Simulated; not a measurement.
GeSe2 (1T monolayer), relaxed with r2SCAN. In-plane lattice: a = 3.605 Å, b = 3.605 Å, γ = 120.0°; thickness between the outer nuclei 2.98 Å. Ge is surrounded by 6 Se at 2.56 Å; Se is surrounded by 3 Ge at 2.56 Å.

```
Ge Se
1.0
     3.60550    0.00000    0.00000
    -1.80275    3.12245    0.00000
     0.00000    0.00000   29.60692
Ge Se
1 2
Direct
  0.00000 0.00000 0.30398
  0.33333 0.66667 0.35423
  0.66667 0.33333 0.25373
```
Two periodic directions, a and b.

5 runs of the program on this cell differ in the functional (and in the settings that go with it). Levels are in eV from each run's valence top; v1 is the last filled band, c1 the first empty one.

Run A, mean stress -0.5 N/m (compression positive):

| point | v5 | v3 | v1 | c1 | c2 | c3 |
| --- | --- | --- | --- | --- | --- | --- |
| Γ | -1.69 | -0.72 | -0.17 | 1.98 | 3.99 | 5.00 |
| M | -5.84 | -3.08 | -0.55 | 0.56 | 4.86 | 6.09 |
| K | -4.88 | -4.50 | -1.29 | 2.00 | 6.16 | 6.16 |

Run B, mean stress -0.6 N/m (compression positive):

| point | v5 | v3 | v1 | c1 | c2 | c3 |
| --- | --- | --- | --- | --- | --- | --- |
| Γ | -1.74 | -0.74 | -0.18 | 2.61 | 4.65 | 5.70 |
| M | -5.92 | -3.12 | -0.56 | 1.21 | 5.54 | 6.78 |
| K | -4.96 | -4.57 | -1.32 | 2.69 | 6.86 | 6.86 |

Run C, mean stress +1.1 N/m (compression positive):

| point | v5 | v3 | v1 | c1 | c2 | c3 |
| --- | --- | --- | --- | --- | --- | --- |
| Γ | -1.49 | -0.63 | -0.17 | 1.25 | 3.17 | 4.13 |
| M | -5.29 | -2.79 | -0.49 | 0.01 | 4.04 | 5.23 |
| K | -4.44 | -4.08 | -1.15 | 1.31 | 5.25 | 5.25 |

Run D, mean stress 0.0 N/m (compression positive):

| point | v5 | v3 | v1 | c1 | c2 | c3 |
| --- | --- | --- | --- | --- | --- | --- |
| Γ | -1.53 | -0.66 | -0.17 | 1.63 | 3.69 | 4.44 |
| M | -5.44 | -2.87 | -0.51 | 0.23 | 4.49 | 5.75 |
| K | -4.54 | -4.21 | -1.17 | 1.56 | 5.73 | 5.73 |

Run E, mean stress -2.0 N/m (compression positive):

| point | v5 | v3 | v1 | c1 | c2 | c3 |
| --- | --- | --- | --- | --- | --- | --- |
| Γ | -1.50 | -0.64 | -0.16 | 1.09 | 3.03 | 4.06 |
| M | -5.32 | -2.79 | -0.50 | -0.09 | 3.92 | 5.13 |
| K | -4.46 | -4.10 | -1.16 | 1.21 | 5.16 | 5.16 |

Question: Match the runs to LDA, PBE, r2SCAN, HSE06, PBE0.

Answer: A is HSE06, B is PBE0, C is PBE, D is r2SCAN, E is LDA. In order of the gap: LDA none (overlap 0.09), PBE 0.01, r2SCAN 0.23, HSE06 0.56, PBE0 1.21 eV. The stress vanishes for r2SCAN, which relaxed the cell.

The cell comes from a prototype generator: it can be a known phase or a hypothetical one. Spin polarisation is off.

The runs are scalar-relativistic, without spin-orbit coupling.

The program warns that its thresholds are loose for a hybrid's stress.

Where bands overlap, v1 and c1 are numbered by the electron count and aren't everywhere filled or empty.

Gaps or overlaps of about a tenth of an eV are at the limit of these meshes: between the points read a gap can be smaller or closed.

The meshes of the hybrids are coarse, so their gaps aren't converged to the digits shown.

Wall-clock times with 3 atoms in the input: LDA single point, 4.4 s on 2 threads; PBE band structure, 6.1 s on 2 threads; r2SCAN single point, 10 s on 2 threads; PBE relaxation, 14 s on one NVIDIA H100 GPU, with 2 threads; r2SCAN relaxation, 31 s on one NVIDIA H100 GPU, with 2 threads; PBE0 single point, 34 s on one NVIDIA H100 GPU, with 2 threads; HSE06 single point, 40 s on one NVIDIA H100 GPU, with 2 threads. They ran on 2 threads of AMD EPYC 7R13 (Zen 3), plus one NVIDIA H100 GPU for 4 of the runs. This isn't a like-for-like benchmark. The hosts were shared with other jobs. The program was a development build.
